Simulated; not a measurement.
# MgCO3: levels at named points, part 2 of 3

Aim: the gap, band edges and levels at named points of MgCO3.

DFT PBE, scalar-relativistic, plane waves, PAW. Earlier steps stand in the parts before.

### Step 4. The relaxation

Contents of input.yaml:

```yaml
crystal:
  lattice:
    - [2.3429156921, 1.3526830072, 5.0732792106]
    - [-2.3429156921, 1.3526830072, 5.0732792106]
    - [0.0, -2.7053660093, 5.0732792119]
  atoms:
    - { symbol: Mg, position: [0.0, 0.0, 0.0] }
    - { symbol: Mg, position: [0.5, 0.5, 0.5] }
    - { symbol: C, position: [0.25, 0.25, 0.25] }
    - { symbol: C, position: [0.75, 0.75, 0.75] }
    - { symbol: O, position: [0.5261238999, 0.9738761001, 0.25] }
    - { symbol: O, position: [0.25, 0.5261238999, 0.9738761001] }
    - { symbol: O, position: [0.9738761001, 0.25, 0.5261238999] }
    - { symbol: O, position: [0.4738761001, 0.0261238999, 0.75] }
    - { symbol: O, position: [0.75, 0.4738761001, 0.0261238999] }
    - { symbol: O, position: [0.0261238999, 0.75, 0.4738761001] }
basis:
  ecutwfc: 420
kpoints:
  mp_grid: { grid: [6, 6, 6] }
hamiltonian:
  xc: pbe
scf:
  occupations: { method: gaussian, width: 0.02 }
output:
  forces: true
  stress: true
  eigenvalues: true
relax:
  adjacent_minimum: "off"
  f_tol: 0.005
  max_steps: 80
  cell: { stress_tol: 0.05 }
```

Command:

```console
dft run input.yaml --threads 2 --pin off --max-ram 5120MiB --backend cpu --events-out ev --progress --plain --runs-dir out
```

The program printed:

```text
Warning: RAYON_NUM_THREADS=2 ignored (pool sized by the plan → 2); use --threads N
Engine: dft, aarch64-unknown-linux-gnu
Pseudopotentials: kind: paw
Pseudopotential: Mg, paw, valence charge 10, recommended cutoff 420 eV (normal), Mg.paw
Pseudopotential: C, paw, valence charge 4, recommended cutoff 420 eV (normal), C.paw
Pseudopotential: O, paw, valence charge 6, recommended cutoff 420 eV (normal), O.paw
Functional definition: PBE
  parameter kappa = 0.804
  parameter beta = 0.06672455060314922
  exchange = pbe_x(kappa = kappa, mu = beta*pi^2/3)
  correlation = pbe_c(beta = beta)
Crystal: 10 atoms, lattice volume = 96.470 Å³
Basis set: ecut = 420 eV, 1901 PW (Γ), exchange–correlation on 80×80×80 points (8 copies of the dense FFT grid, shifted against one another)
Bands: 42, of which v1, the nominal top of the filled ones, is band 32 counted from 1 (31 counted from 0)
Symmetry: 12 space group operations
Space group: R-3c (ITA 167), of the structure as read, at distance tolerance 4.6e-5 Å
k-points: 32 of 216
Non-local potential: Mg, projectors of the file, l = 0: 3, l = 1: 2, l = 2: 1
Non-local potential: C, projectors of the file, l = 0: 2, l = 1: 2, l = 2: 1
Non-local potential: O, projectors of the file, l = 0: 2, l = 1: 2, l = 2: 1
PAW form: soft (Blöchl's): semilocal exchange-correlation on the pseudo side does not see the compensation charge
PAW one-centre angular grid: Mg, 110 points (default); XC on 64 Gauss nodes
PAW one-centre angular grid: C, 110 points (default); XC on 64 Gauss nodes
PAW one-centre angular grid: O, 110 points (default); XC on 64 Gauss nodes
Initial density: superposition of atomic densities (neutral atoms: chi_scale 0, normalization atom), corrected by the library's trained network
Initial wavefunctions: pseudopotential atomic-orbital guess
Functional: x = pbe(κ = 0.804, μ = 0.2195149727645171), c = pbe(β = 0.06672455060314922)
SCF iter   1: F=—  HF=-7759.619060 eV  |F-HF|=—  |Δ(HF+E_count)|=         —  Δρ=1.24e-3  dr2=1.64e-4  ethr=1.77e-3  ⟨swp⟩=6.7  Hψ=5988  notcnv=0  defer=2
preconditioner: auto → Resta (q_TF=auto, 2.548 Å⁻¹)  ε∞=3.2  [insulator: Δε(μ)=5.023 eV  Ē_g=17.572 eV  σ=0.020 eV  W_gap=1.00  n_scr=22 (ndim 8)  ℏωp=26.2 eV  f_vac=0.006  D(μ)=0.00/eV (n_scr^D=0)  ε∞_Penn≈3.2]
SCF iter   2: F=—  HF=-7759.620075 eV  |F-HF|=—  |Δ(HF+E_count)|=   1.02e-3  Δρ=6.72e-4  dr2=6.49e-5  ethr=2.56e-7  ⟨swp⟩=3.0  Hψ=3548  notcnv=0  defer=120
SCF iter   3: F=—  HF=-7759.620918 eV  |F-HF|=—  |Δ(HF+E_count)|=   8.43e-4  Δρ=2.22e-4  dr2=2.61e-5  ethr=1.01e-7  ⟨swp⟩=2.0  Hψ=1992  notcnv=0  defer=120
SCF iter   4: F=—  HF=-7759.620938 eV  |F-HF|=—  |Δ(HF+E_count)|=   1.97e-5  Δρ=5.69e-5  dr2=1.16e-6  ethr=4.07e-8  ⟨swp⟩=2.0  Hψ=1924  notcnv=0  defer=120
SCF iter   5: F=—  HF=-7759.620939 eV  |F-HF|=—  |Δ(HF+E_count)|=   1.09e-6  Δρ=2.51e-5  dr2=2.41e-7  ethr=1.81e-9  ⟨swp⟩=2.0  Hψ=2173  notcnv=0  defer=120
SCF iter   6: F=-7759.620939 eV  HF=-7759.620939 eV  |F-HF|=2.21e-9  |Δ(HF+E_count)|=   2.85e-7  Δρ=3.07e-6  dr2=5.98e-9  ethr=1.56e-10  ⟨swp⟩=11.3  Hψ=5923  notcnv=0
SCF 1 converged in 6 iterations: F = -7759.620939 eV  dr2 = 5.98e-9
relax step   1: F+E_penalty+E_count = -7759.62093944 eV  Δ(F+E_penalty+E_count) = +0.000e0 eV  max|allowed force component| = 9.711e-3 eV/Å  Δτ_max = 0.0000 Å  P = +0.060 GPa  Ω = 96.470 Å³  (6 SCF iters, dr2 threshold 1.00e-7 eV, accepted)
Crystal: 10 atoms, lattice volume = 96.492 Å³
Initial density: handed on by an earlier stage of this run
Initial wavefunctions: those handed on with the density
iter 1 solved again at ethr=1.61e-8 eV; its pass at ethr=3.10e-3 eV (dr2=1.03e-5 eV) is discarded
SCF iter   1: F=—  HF=-7759.620854 eV  |F-HF|=—  |Δ(HF+E_count)|=         —  Δρ=1.73e-4  dr2=1.28e-5  ethr=1.61e-8  ⟨swp⟩=3.0  Hψ=5849  notcnv=0
preconditioner: auto → Resta (q_TF=auto, 2.548 Å⁻¹)  ε∞=3.2  [insulator: Δε(μ)=5.029 eV  Ē_g=17.572 eV  σ=0.020 eV  W_gap=1.00  n_scr=22 (ndim 8)  ℏωp=26.2 eV  f_vac=0.007  D(μ)=0.00/eV (n_scr^D=0)  ε∞_Penn≈3.2]
SCF iter   2: F=—  HF=-7759.620865 eV  |F-HF|=—  |Δ(HF+E_count)|=   1.13e-5  Δρ=8.33e-5  dr2=2.49e-6  ethr=1.61e-8  ⟨swp⟩=2.3  Hψ=1740  notcnv=0
SCF iter   3: F=—  HF=-7759.620866 eV  |F-HF|=—  |Δ(HF+E_count)|=   5.28e-8  Δρ=1.62e-5  dr2=1.72e-7  ethr=3.90e-9  ⟨swp⟩=2.0  Hψ=1881  notcnv=0
SCF iter   4: F=—  HF=-7759.620866 eV  |F-HF|=—  |Δ(HF+E_count)|=   4.31e-8  Δρ=7.10e-6  dr2=3.79e-8  ethr=2.68e-10  ⟨swp⟩=2.0  Hψ=2099  notcnv=0
SCF iter   5: F=-7759.620866 eV  HF=-7759.620866 eV  |F-HF|=1.69e-9  |Δ(HF+E_count)|=   2.78e-9  Δρ=1.83e-6  dr2=1.77e-9  ethr=2.85e-11  ⟨swp⟩=5.8  Hψ=5053  notcnv=0
SCF 2 converged in 5 iterations: F = -7759.620866 eV  dr2 = 1.77e-9
relax step   2: F+E_penalty+E_count = -7759.62086557 eV  Δ(F+E_penalty+E_count) = +7.386e-5 eV  max|allowed force component| = 4.243e-3 eV/Å  Δτ_max = 0.0006 Å  P = +0.028 GPa  Ω = 96.492 Å³  energy of the carried Pulay correction = -1.105e-4 eV  (5 SCF iters, dr2 threshold 1.83e-8 eV, accepted)
Crystal: 10 atoms, lattice volume = 96.531 Å³
iter 1 solved again at ethr=4.23e-9 eV; its pass at ethr=3.10e-3 eV (dr2=2.71e-6 eV) is discarded
SCF iter   1: F=—  HF=-7759.620658 eV  |F-HF|=—  |Δ(HF+E_count)|=         —  Δρ=4.88e-5  dr2=2.45e-6  ethr=4.23e-9  ⟨swp⟩=2.0  Hψ=5077  notcnv=0
preconditioner: auto → Resta (q_TF=auto, 2.548 Å⁻¹)  ε∞=3.2  [insulator: Δε(μ)=5.029 eV  Ē_g=17.569 eV  σ=0.020 eV  W_gap=1.00  n_scr=22 (ndim 8)  ℏωp=26.2 eV  f_vac=0.007  D(μ)=0.00/eV (n_scr^D=0)  ε∞_Penn≈3.2]
SCF iter   2: F=—  HF=-7759.620671 eV  |F-HF|=—  |Δ(HF+E_count)|=   1.27e-5  Δρ=2.49e-5  dr2=5.75e-7  ethr=3.82e-9  ⟨swp⟩=2.9  Hψ=1892  notcnv=0
SCF iter   3: F=—  HF=-7759.620671 eV  |F-HF|=—  |Δ(HF+E_count)|=   1.09e-7  Δρ=9.49e-6  dr2=1.07e-7  ethr=8.98e-10  ⟨swp⟩=3.0  Hψ=2433  notcnv=0
SCF iter   4: F=-7759.620671 eV  HF=-7759.620671 eV  |F-HF|=1.05e-9  |Δ(HF+E_count)|=   1.30e-8  Δρ=2.65e-6  dr2=6.11e-9  ethr=1.11e-11  ⟨swp⟩=4.6  Hψ=6088  notcnv=0
SCF 3 converged in 4 iterations: F = -7759.620671 eV  dr2 = 6.11e-9
relax step   3: F+E_penalty+E_count = -7759.62067087 eV  Δ(F+E_penalty+E_count) = +1.947e-4 eV  max|allowed force component| = 3.070e-4 eV/Å  Δτ_max = 0.0001 Å  P = -0.001 GPa  Ω = 96.531 Å³  energy of the carried Pulay correction = -3.117e-4 eV  (4 SCF iters, dr2 threshold 7.13e-9 eV, accepted)
Initial wavefunctions: pseudopotential atomic-orbital guess (no wavefunctions were taken with the density)
iter 1 solved again at ethr=3.83e-8 eV; its pass at ethr=3.10e-3 eV (dr2=2.45e-5 eV) is discarded
SCF iter   1: F=—  HF=-7759.621068 eV  |F-HF|=—  |Δ(HF+E_count)|=         —  Δρ=3.07e-5  dr2=3.81e-8  ethr=3.83e-8  ⟨swp⟩=4.1  Hψ=10283  notcnv=0
preconditioner: auto → Resta (q_TF=auto, 2.548 Å⁻¹)  ε∞=3.2  [insulator: Δε(μ)=5.029 eV  Ē_g=17.568 eV  σ=0.020 eV  W_gap=1.00  n_scr=22 (ndim 8)  ℏωp=26.2 eV  f_vac=0.007  D(μ)=0.00/eV (n_scr^D=0)  ε∞_Penn≈3.2]
SCF iter   2: F=—  HF=-7759.621088 eV  |F-HF|=—  |Δ(HF+E_count)|=   2.01e-5  Δρ=1.54e-5  dr2=1.03e-8  ethr=5.96e-11  ⟨swp⟩=3.0  Hψ=2578  notcnv=0
SCF iter   3: F=—  HF=-7759.621091 eV  |F-HF|=—  |Δ(HF+E_count)|=   2.78e-6  Δρ=3.56e-6  dr2=1.63e-9  ethr=1.60e-11  ⟨swp⟩=2.1  Hψ=1947  notcnv=0
SCF iter   4: F=—  HF=-7759.621091 eV  |F-HF|=—  |Δ(HF+E_count)|=   1.28e-7  Δρ=4.11e-7  dr2=1.09e-10  ethr=2.55e-12  ⟨swp⟩=2.0  Hψ=2075  notcnv=0
SCF iter   5: F=-7759.621091 eV  HF=-7759.621091 eV  |F-HF|=8.46e-11  |Δ(HF+E_count)|=   1.24e-9  Δρ=1.27e-7  dr2=7.34e-12  ethr=1.00e-12  ⟨swp⟩=5.3  Hψ=4756  notcnv=0
SCF 4 converged in 5 iterations: F = -7759.621091 eV  dr2 = 7.34e-12
relax step   4: F+E_penalty+E_count = -7759.62109086 eV  Δ(F+E_penalty+E_count) = -4.200e-4 eV  max|allowed force component| = 3.902e-4 eV/Å  Δτ_max = 0.0000 Å  P = +0.004 GPa  Ω = 96.531 Å³  stress off target by 8.41e-2 GPa  SCF on the basis re-selected at this cell (its energy is not comparable with the rows above)  (5 SCF iters)
basis re-selected at this cell: Δ(F+E_penalty+E_count) = -4.200e-4 eV, ΔP = +0.005 GPa vs the last step (what re-selecting the basis moved, of the pressure what is left beyond the Pulay correction that the steps carried, after the strain that the cell walked since its last selection, with what the two solves' SCF thresholds leave and, on support functions, any second-order correction that the steps lacked; it is no measure of the basis error at this ecutwfc). This SCF's stress stands 8.41e-2 GPa from its target on what of the cell is left free (relax.cell.stress_tol is 5.00e-2 GPa) and its largest allowed force component is 3.90e-4 eV/Å (relax.f_tol is 5.00e-3 eV/Å): not within both, so this SCF does not close the relaxation
Crystal: 10 atoms, lattice volume = 96.555 Å³
iter 1 solved again at ethr=5.97e-9 eV; its pass at ethr=3.10e-3 eV (dr2=3.82e-6 eV) is discarded
SCF iter   1: F=—  HF=-7759.620937 eV  |F-HF|=—  |Δ(HF+E_count)|=         —  Δρ=1.04e-4  dr2=3.68e-6  ethr=5.97e-9  ⟨swp⟩=3.0  Hψ=6131  notcnv=0
preconditioner: auto → Resta (q_TF=auto, 2.548 Å⁻¹)  ε∞=3.2  [insulator: Δε(μ)=5.027 eV  Ē_g=17.568 eV  σ=0.020 eV  W_gap=1.00  n_scr=22 (ndim 8)  ℏωp=26.2 eV  f_vac=0.007  D(μ)=0.00/eV (n_scr^D=0)  ε∞_Penn≈3.2]
SCF iter   2: F=—  HF=-7759.620950 eV  |F-HF|=—  |Δ(HF+E_count)|=   1.33e-5  Δρ=5.18e-5  dr2=9.31e-7  ethr=5.75e-9  ⟨swp⟩=2.0  Hψ=1919  notcnv=0
SCF iter   3: F=—  HF=-7759.620950 eV  |F-HF|=—  |Δ(HF+E_count)|=   3.67e-7  Δρ=8.25e-6  dr2=6.02e-8  ethr=1.45e-9  ⟨swp⟩=3.0  Hψ=2415  notcnv=0
SCF iter   4: F=-7759.620950 eV  HF=-7759.620950 eV  |F-HF|=6.93e-9  |Δ(HF+E_count)|=   3.56e-8  Δρ=4.82e-6  dr2=1.62e-8  ethr=2.76e-11  ⟨swp⟩=6.8  Hψ=5279  notcnv=0
SCF 5 converged in 4 iterations: F = -7759.620950 eV  dr2 = 1.62e-8
relax step   5: F+E_penalty+E_count = -7759.62095022 eV  Δ(F+E_penalty+E_count) = +1.406e-4 eV  max|allowed force component| = 1.976e-4 eV/Å  Δτ_max = 0.0003 Å  P = +0.000 GPa  Ω = 96.555 Å³  energy of the carried Pulay correction = -1.629e-4 eV  (4 SCF iters, dr2 threshold 1.77e-8 eV, accepted)
iter 1 solved again at ethr=3.97e-8 eV; its pass at ethr=3.10e-3 eV (dr2=2.54e-5 eV) is discarded
SCF iter   1: F=—  HF=-7759.621109 eV  |F-HF|=—  |Δ(HF+E_count)|=         —  Δρ=8.93e-6  dr2=2.52e-8  ethr=3.97e-8  ⟨swp⟩=4.2  Hψ=10295  notcnv=0
SCF iter   2: F=—  HF=-7759.621121 eV  |F-HF|=—  |Δ(HF+E_count)|=   1.17e-5  Δρ=3.82e-6  dr2=3.59e-9  ethr=3.94e-11  ⟨swp⟩=3.0  Hψ=2645  notcnv=0
SCF iter   3: F=—  HF=-7759.621121 eV  |F-HF|=—  |Δ(HF+E_count)|=   6.75e-9  Δρ=1.96e-6  dr2=1.12e-9  ethr=5.61e-12  ⟨swp⟩=2.7  Hψ=2151  notcnv=0
SCF iter   4: F=-7759.621121 eV  HF=-7759.621121 eV  |F-HF|=4.82e-11  |Δ(HF+E_count)|=   2.87e-9  Δρ=2.17e-7  dr2=3.84e-11  ethr=1.00e-12  ⟨swp⟩=4.3  Hψ=5711  notcnv=0
SCF 6 converged in 4 iterations: F = -7759.621121 eV  dr2 = 3.84e-11
relax step   6: F+E_penalty+E_count = -7759.62112114 eV  Δ(F+E_penalty+E_count) = -1.709e-4 eV  max|allowed force component| = 1.644e-4 eV/Å  Δτ_max = 0.0000 Å  P = +0.003 GPa  Ω = 96.555 Å³  stress off target by 1.10e-2 GPa  SCF on the basis re-selected at this cell (its energy is not comparable with the rows above)  (4 SCF iters)
basis re-selected at this cell: Δ(F+E_penalty+E_count) = -1.709e-4 eV, ΔP = +0.003 GPa vs the last step (what re-selecting the basis moved, of the pressure what is left beyond the Pulay correction that the steps carried, after the strain that the cell walked since its last selection, with what the two solves' SCF thresholds leave and, on support functions, any second-order correction that the steps lacked; it is no measure of the basis error at this ecutwfc). This SCF's stress stands 1.10e-2 GPa from its target on what of the cell is left free (relax.cell.stress_tol is 5.00e-2 GPa) and its largest allowed force component is 1.64e-4 eV/Å (relax.f_tol is 5.00e-3 eV/Å): within both
SCF converged after 4 iterations
Free energy (F): -7759.621121 eV
Harris-Foulkes:  -7759.621121 eV  (|F-HF|=4.82e-11)
Internal energy: -7759.621121 eV  (E = F + TS)
E sigma→0 (E₀):  -7759.621121 eV
Fermi energy:    7.620326 eV
--- Per-component energies (eV) ---
  E_band       = -807.380883
  E_kinetic    = 1392.763652
  E_local      = -5402.010119  (includes V_loc(G=0)·N_el)
  E_nonlocal   = 532.855377
  E_hartree    = 1857.209210
  E_xc         = -596.083626
  E_vxc        = -757.756271  (∫ρ·V_xc dr)
  E_paw        = -1734.988032  (= ΣΔE_a)
  E_vpaw       = -287.667113  (= ΣTr[D̂ρ^β])
  E_aug_tail   = 0.014985  (compensation charges beyond the density's cutoff)
  E_ewald      = -3809.382568
  E_smearing   = -0.000000  (= −TS)
  E_closure    = -0.000000  (closes the sum)
  Σ components = -7759.621121   (vs F -7759.621121, Δ=0.00e0)
--- Forces (eV/Å), atoms counted from 1 ---
  atom   1  Mg     0.00000000    -0.00000000     0.00000000
  atom   2  Mg    -0.00000000    -0.00000000     0.00000000
  atom   3  C      0.00000000     0.00000000     0.00000000
  atom   4  C     -0.00000000     0.00000000    -0.00000000
  atom   5  O     -0.00016440     0.00000000     0.00000000
  atom   6  O      0.00008220    -0.00014237     0.00000000
  atom   7  O      0.00008220     0.00014237    -0.00000000
  atom   8  O      0.00016440    -0.00000000     0.00000000
  atom   9  O     -0.00008220     0.00014237    -0.00000000
  atom  10  O     -0.00008220    -0.00014237     0.00000000
  max |Σ_I F_I| component: 3.76e-18 eV/Å
--- Stress (GPa, compression-positive) ---
       -0.001183       0.000000       0.000000
        0.000000      -0.001183       0.000000
        0.000000       0.000000       0.011013
  P = ⅓ Tr σ = 0.0029 GPa (0.029 kbar)
--- Band table (eV; the first three rows and the last of 32) ---
  k-point 0: bands = ["-67.8178", "-67.8175", "-34.5880", "-34.5880", "-34.5849", "-34.5849", "-34.5554", "-34.5492", "-16.7477", "-16.2530", "-13.3234", "-13.3234", "-13.1645", "-13.1645", "-3.2215", "-3.0730", "-1.7164", "-1.2242", "-1.2242", "-0.8676", "-0.8676", "0.6576", "3.2747", "3.2747", "3.3136", "3.3136", "3.5072", "3.7158", "3.7158", "4.2550", "4.6550", "4.6550", "10.5079", "10.8686", "11.0957", "15.5478", "17.4602", "17.4602", "17.4911", "17.5882", "18.0505", "18.0505"]
  k-point 1: bands = ["-67.8178", "-67.8175", "-34.5878", "-34.5878", "-34.5852", "-34.5852", "-34.5550", "-34.5496", "-16.6895", "-16.2590", "-13.3586", "-13.3267", "-13.2267", "-13.1926", "-3.0791", "-2.9541", "-1.5834", "-1.2534", "-1.1127", "-0.9380", "-0.7698", "0.5449", "2.9145", "2.9530", "3.4077", "3.4138", "3.4508", "3.5762", "3.8426", "4.4290", "4.4841", "4.6144", "10.5529", "10.8776", "11.5919", "15.8818", "16.5967", "16.6418", "16.9298", "17.7012", "17.7723", "18.0275"]
  k-point 2: bands = ["-67.8177", "-67.8175", "-34.5874", "-34.5873", "-34.5859", "-34.5858", "-34.5538", "-34.5507", "-16.5454", "-16.2941", "-13.4278", "-13.3595", "-13.3244", "-13.2529", "-2.7732", "-2.6999", "-1.3967", "-1.0713", "-1.0301", "-0.8654", "-0.6004", "0.1818", "2.3504", "2.4849", "2.9677", "3.1831", "3.5368", "3.5682", "4.0834", "4.1409", "4.7548", "4.8613", "10.7106", "10.8897", "12.6821", "15.2792", "15.8280", "15.9827", "16.5858", "17.2935", "17.5150", "17.6146"]
  k-point 31: bands = ["-67.8176", "-67.8176", "-34.5865", "-34.5865", "-34.5865", "-34.5865", "-34.5523", "-34.5523", "-16.5072", "-16.5072", "-13.2457", "-13.2457", "-13.2457", "-13.2457", "-3.2978", "-3.2978", "-1.0153", "-1.0153", "-1.0153", "-1.0153", "-0.3655", "-0.3655", "3.2557", "3.2557", "3.2557", "3.2557", "3.8593", "3.8593", "4.1427", "4.1427", "4.1427", "4.1427", "10.2241", "10.2241", "13.4106", "13.4106", "17.3123", "17.3123", "17.3123", "17.3123", "17.3933", "17.3933"]
--- Relaxed structure (4 steps of the walk, 4 accepted, 2 SCFs on fresh bases) ---
  F+E_penalty+E_count = -7759.62112114 eV   max|allowed force component| = 1.644e-4 eV/Å   (the final SCF, on the basis selected at the relaxed cell)
  cell:  # Å, volume = 96.5546 Å³
    - [2.343503384471223, 1.3530223115344955, 5.075174963838938]
    - [-2.343503384471223, 1.3530223115344955, 5.075174963838938]
    - [3.5270805032267486e-34, -2.7060446180792828, 5.075174965169175]
  atoms:
    - { symbol: Mg, position: [2.0245647422850833e-21, -2.024564742533872e-21, -1.243955637653238e-31] }
    - { symbol: Mg, position: [0.5, 0.5, 0.5] }
    - { symbol: C, position: [0.25, 0.25, 0.25] }
    - { symbol: C, position: [0.75, 0.75, 0.75] }
    - { symbol: O, position: [0.526040749785355, 0.9739592502146452, 0.25000000000000006] }
    - { symbol: O, position: [0.2499999999999999, 0.5260407497853548, 0.9739592502146451] }
    - { symbol: O, position: [0.9739592502146452, 0.24999999999999994, 0.5260407497853548] }
    - { symbol: O, position: [0.47395925021464524, 0.026040749785354922, 0.75] }
    - { symbol: O, position: [0.75, 0.4739592502146451, 0.02604074978535481] }
    - { symbol: O, position: [0.026040749785354866, 0.7500000000000001, 0.47395925021464524] }
```

Run time: 24 s. Hardware: 2 threads of Arm Neoverse V1, shared host; peak memory 0.44 GiB.

The steps of the relaxation:

```csv
step,E - E(step 1) (eV/cell),largest force component (eV/Å),pressure (GPa),volume (Å³)
1,0.0000,0.0097,0.06,96.47
2,0.0001,0.0042,0.03,96.49
3,0.0003,0.0003,0.00,96.53
4,-0.0002,0.0004,0.00,96.53
5,0.0000,0.0002,0.00,96.55
6,-0.0002,0.0002,0.00,96.55
```

Step 1 is the start. Steps 4, 6 each repeat the geometry before them on a plane-wave basis chosen anew, so the energy can jump there without any move.

Lengths and angles in the start's conventional setting:

|  | before | after | change |
| --- | --- | --- | --- |
| a (Å) | 4.686 | 4.687 | 0.0 % |
| b (Å) | 4.686 | 4.687 | 0.0 % |
| c (Å) | 15.220 | 15.226 | 0.0 % |
| volume (Å³/atom) | 9.65 | 9.66 | +0.1 % |
| shortest distance (Å) | 1.294 | 1.294 | 0.0 % |
| space group (0.01 Å) | R-3c | R-3c | same |

The run keeps the 12 symmetry operations of the start, so it could not have lowered the symmetry.

### Step 5. Band edges over the whole zone

Contents of input.yaml:

```yaml
crystal:
  lattice:
    - [2.3435033845, 1.3530223115, 5.0751749638]
    - [-2.3435033845, 1.3530223115, 5.0751749638]
    - [0.0, -2.7060446181, 5.0751749652]
  atoms:
    - { symbol: Mg, position: [0.0, 0.0, 0.0] }
    - { symbol: Mg, position: [0.5, 0.5, 0.5] }
    - { symbol: C, position: [0.25, 0.25, 0.25] }
    - { symbol: C, position: [0.75, 0.75, 0.75] }
    - { symbol: O, position: [0.5260407498, 0.9739592502, 0.25] }
    - { symbol: O, position: [0.25, 0.5260407498, 0.9739592502] }
    - { symbol: O, position: [0.9739592502, 0.25, 0.5260407498] }
    - { symbol: O, position: [0.4739592502, 0.0260407498, 0.75] }
    - { symbol: O, position: [0.75, 0.4739592502, 0.0260407498] }
    - { symbol: O, position: [0.0260407498, 0.75, 0.4739592502] }
basis:
  ecutwfc: 420
kpoints:
  mp_grid: { grid: [6, 6, 6] }
  band_path: { path: [VBM, CBM], npoints: 2 }
hamiltonian:
  xc: pbe
scf:
  occupations: { method: gaussian, width: 0.02 }
output:
  forces: true
  stress: true
  eigenvalues: true
```

Command:

```console
dft run input.yaml --threads 2 --pin off --max-ram 5120MiB --backend cpu --events-out ev --progress --plain --runs-dir out
```

The program printed, cut to the lines that bear on the results:

```text
Warning: RAYON_NUM_THREADS=2 ignored (pool sized by the plan → 2); use --threads N
[...]
Pseudopotentials: kind: paw
Pseudopotential: Mg, paw, valence charge 10, recommended cutoff 420 eV (normal), Mg.paw
Pseudopotential: C, paw, valence charge 4, recommended cutoff 420 eV (normal), C.paw
Pseudopotential: O, paw, valence charge 6, recommended cutoff 420 eV (normal), O.paw
Functional definition: PBE
[...]
Crystal: 10 atoms, lattice volume = 96.555 Å³
[...]
  atom   5  O     -0.00016957    -0.00000000     0.00000000
  atom   6  O      0.00008479    -0.00014685     0.00000000
  atom   7  O      0.00008479     0.00014685    -0.00000000
  atom   8  O      0.00016957     0.00000000     0.00000000
[...]
--- Stress (GPa, compression-positive) ---
       -0.001175       0.000000       0.000000
        0.000000      -0.001175       0.000000
        0.000000       0.000000       0.011159
  P = ⅓ Tr σ = 0.0029 GPa (0.029 kbar)
--- Band table (eV; the first three rows and the last of 32) ---
[...]
```

Wall time 16 s (2 threads of Arm Neoverse V1, shared host); peak memory 0.42 GiB.

[end of part 2 of 3]
